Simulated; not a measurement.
# SrAlSi: a line through an energy map

One line of a two-coordinate grid on SrAlSi (P-6m2, No. 187; 3 atoms in the cell): lattice constant c is varied, at lattice constant a (and b) = 4.143 Å.

Method: DFT PBEsol, scalar-relativistic, plane waves, PAW.

16 further runs of the same task are left out: 16 set aside as unsound or not needed.

**1. The starting structure**

The structure is hexagonal, space group P-6m2 (No. 187). The conventional cell has a = 4.242 Å, b = 4.242 Å, c = 4.636 Å, α = 90.00°, β = 90.00°, γ = 120.00°. Around Sr (site symmetry -6m2) lie 6 Al at 3.37 Å and 6 Si at 3.37 Å. Al (site symmetry -6m2) is surrounded by 3 Si at 2.45 Å. Around Si (site symmetry -6m2) lie 3 Al at 2.45 Å and 6 Sr at 3.37 Å.

As a file:

```
CELL_PARAMETERS angstrom
4.24182 0.00000 0.00000
-2.12091 3.67353 0.00000
0.00000 0.00000 4.63591
ATOMIC_POSITIONS crystal
Sr 0.00000 0.00000 0.00000
Al 0.66667 0.33333 0.50000
Si 0.33333 0.66667 0.50000
```

It goes back to an entry of the Materials Project, which need not be the stable form.

It is the result of an earlier relaxation at this level (volume 24.08 Å³/atom; gap on the mesh: none (metal)).

**2. What is varied**

The energy is mapped over the lattice constants a and c of the conventional cell.

First coordinate, lattice constant a (and b): 7 values from 3.945 to 4.539 Å. Second coordinate, lattice constant c: 7 values from 4.404 to 4.868 Å.

Nothing else is relaxed (symmetry fixes all fractional coordinates). Energies count from the relaxed crystal. Points are written as (first, second).

**3. Point (4.143 Å, 4.559 Å)**

Input file input.yaml:

```yaml
crystal:
  lattice:
    - [4.1428, 0.0, 0.0]
    - [-2.0714, 3.5877700428, 0.0]
    - [0.0, 0.0, 4.5586]
  atoms:
    - { symbol: Sr, position: [0.0, 0.0, 0.0] }
    - { symbol: Al, position: [0.6666666667, 0.3333333333, 0.5] }
    - { symbol: Si, position: [0.3333333333, 0.6666666667, 0.5] }
basis:
  ecutwfc: 420
kpoints:
  mp_grid: { grid: [12, 12, 8] }
hamiltonian:
  xc: pbesol
  pseudopotentials: { kind: paw }
scf:
  occupations: { method: gaussian, width: 0.15 }
output:
  forces: true
  stress: true
  eigenvalues: true
  write_density: true
  write_potential: true
  elf: true
  volumetric_format: npy
```

Run with:

```bash
dft run input.yaml --threads 1 --pin off --max-ram 2048MiB --backend cpu --events-out ev --progress --plain --runs-dir out
```

Further runs follow: the other points of the line.

Q: Predict the outcome of this session. Wanted: for each run, lattice constant c; energy; slope; pressure.

The runs gave:

```
lattice constant c (Å)  step  energy (meV/atom)  slope (meV/atom per Å)  pressure (GPa)
                 4.404     –                 42                    −182            6.56
                 4.481     –                 30                    −131            5.54
                 4.559     3                 21                     −84            4.61
                 4.636     4                 17                     −40            3.75
                 4.713     5                 15                       2            2.97
                 4.790     6                 17                      41            2.26
                 4.868     7                 21                      76            1.62
```

Energies count from the relaxed crystal. Rows without a step come from runs not printed here or follow by symmetry. Slopes come from the forces (and the stress, where the cell changes), not from differences of energies.

In words: Along the line the energy is lowest at 4.713 Å, 15 meV/atom from the zero. Energies and slopes round the minimum, fitted together, put the minimum at 4.7089 Å, with a curvature of about 530 meV/atom per Å². The highest point computed, at 4.404 Å, lies 27 meV/atom above the lowest. This is one cut through a surface in two coordinates; the map's lowest point lies off it.

Run times: 7 timed runs behind this (inputs of 3 atoms) took 14 s to 15 min of wall time each (median 20 s), on one thread of Arm Neoverse N1. Of these: PBEsol single point (5 runs), 14 to 21 s each; PBEsol cell relaxation, 1.8 min. This isn't a like-for-like benchmark. The hosts were shared, so the times are rough. The program was a development build.
